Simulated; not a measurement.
# LaF3 (P6_3/mmc): zero-pressure volume and bulk modulus with PBEsol

One table from this session's results is given with a row withheld; the runs are named, their logs left out.

Method: DFT PBEsol, scalar-relativistic, plane waves, PAW.

1 further run of the same task is left out (set aside as unsound or not needed).

## The structure to begin with

The structure is hexagonal, space group P6_3/mmc (No. 194). The conventional cell has a = 4.157 Å, b = 4.157 Å, c = 7.323 Å, α = 90.00°, β = 90.00°, γ = 120.00°. La (site symmetry -6m2) is surrounded by 11 F at 2.40 to 2.71 Å. F (site symmetry -6m2) has 3 La at 2.40 Å as nearest neighbours. Around F (site symmetry 3m) lie 4 La at 2.41 to 2.71 Å.

Structure file:

```
La F
1.0
     4.15678    0.00000    0.00000
    -2.07839    3.59988    0.00000
     0.00000    0.00000    7.32294
La F
2 6
Direct
  0.33333 0.66667 0.25000
  0.66667 0.33333 0.75000
  0.00000 0.00000 0.25000
  0.00000 0.00000 0.75000
  0.33333 0.66667 0.57936
  0.66667 0.33333 0.07936
  0.66667 0.33333 0.42064
  0.33333 0.66667 0.92064
```

An earlier run on this cell at PBE gave 3.23 GPa at 13.697 Å³/atom (6×6×4 mesh), mesh gap 5.94 eV. The cell is compressed at this level.

The first run:

input.yaml reads:

```yaml
crystal:
  lattice:
    - [4.1567842102, 0.0, 0.0]
    - [-2.0783921051, 3.5998807241, 0.0]
    - [0.0, 0.0, 7.3229438647]
  atoms:
    - { symbol: La, position: [0.3333333333, 0.6666666667, 0.25] }
    - { symbol: La, position: [0.6666666667, 0.3333333333, 0.75] }
    - { symbol: F, position: [0.0, 0.0, 0.25] }
    - { symbol: F, position: [0.0, 0.0, 0.75] }
    - { symbol: F, position: [0.3333333333, 0.6666666667, 0.5793554546] }
    - { symbol: F, position: [0.6666666667, 0.3333333333, 0.0793554546] }
    - { symbol: F, position: [0.6666666667, 0.3333333333, 0.4206445454] }
    - { symbol: F, position: [0.3333333333, 0.6666666667, 0.9206445454] }
basis:
  ecutwfc: 420
  ecutrho_ratio: 4
kpoints:
  mp_grid: { grid: [6, 6, 4] }
hamiltonian:
  xc: pbesol
scf:
  occupations: { method: gaussian, width: 0.05 }
output:
  forces: true
  stress: true
  eigenvalues: true
relax:
  f_tol: 0.02
  max_steps: 40
  cell: { stress_tol: 0.2, fix: [volume] }
```

Run with:

```console
$ dft run input.yaml --threads 8 --pin off --max-ram 12288MiB --backend cpu --events-out ev --progress --plain --runs-dir out
```

Among the steps run: At the given cell; Stepping to 13.504 Å³/atom; Stepping to 13.450 Å³/atom; Volume × 0.98 of the new zero; Volume × 1.02 of the new zero; Volume × 0.96 of the new zero; Volume × 1.04 of the new zero.

One of the session's tables, all rows but one given; the rest of the session is left out.

It belongs to the step «Energy and pressure against volume». 

```
volume (Å³/atom)  energy (meV/atom)  pressure (GPa)
          12.912               8.82            5.48
          13.181               2.11            2.58
          13.450               0.00            0.01
          13.719                  ?               ?
          13.988               7.53           -4.33
```

**Question.** Estimate the row for volume (Å³/atom) = 13.719.

Worked estimate for «energy (meV/atom)». A straight line through the neighbours (13.450, 0.00) and (13.988, 7.53) gives 0.00 + (7.53 − 0.00) × (13.719 − 13.450) / (13.988 − 13.450) = 3.77; a parabola fitted to 3 rows on both sides gives 1.81.

**Answer.** energy (meV/atom): 1.93; pressure (GPa): -2.29. In «energy (meV/atom)» the line misses by +1.84 and the parabola by -0.12.

Wall time of the runs with 8 atoms in the input, where recorded: PBEsol fixed-volume relaxation (7 runs), 2.1 to 4 s each; PBE fixed-volume relaxation, 5.2 s. They ran on 8 threads of Arm Neoverse V1. This isn't a like-for-like benchmark. The hosts were shared with other jobs. The program was a development build.
